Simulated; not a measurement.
# Relaxing ruthenium (omega (AlB2-type))

Computed with DFT, PBE, plane waves (420 eV) with PAW, scalar-relativistic.

k-point mesh 9×9×12, Fermi-Dirac smearing 0.1 eV, no spin polarisation. Cell and atoms relax.

Starting structure:

```
Ru
1.0
     4.24692    0.00000    0.00000
    -2.12346    3.67794    0.00000
     0.00000    0.00000    2.60336
Ru
3
Cartesian
  0.0000 0.0000 0.0000
  0.0000 2.4520 1.3017
  2.1235 1.2260 1.3017
```

The pressure at the start is 12.8 GPa. By how much does the volume change?

From 13.55 to 14.12 Å³ per atom, 4.2 %. The final cell has a = 4.270 Å, c = 2.683 Å (c/a = 0.628).

How much energy does the relaxation gain?

28.5 meV per atom.

The PBE relaxation behind this (3 atoms in its input) needed 40 s of wall time on one thread of Intel Xeon Platinum 8259CL (Skylake/Cascade Lake). The host was shared with other jobs. The program was a development build.
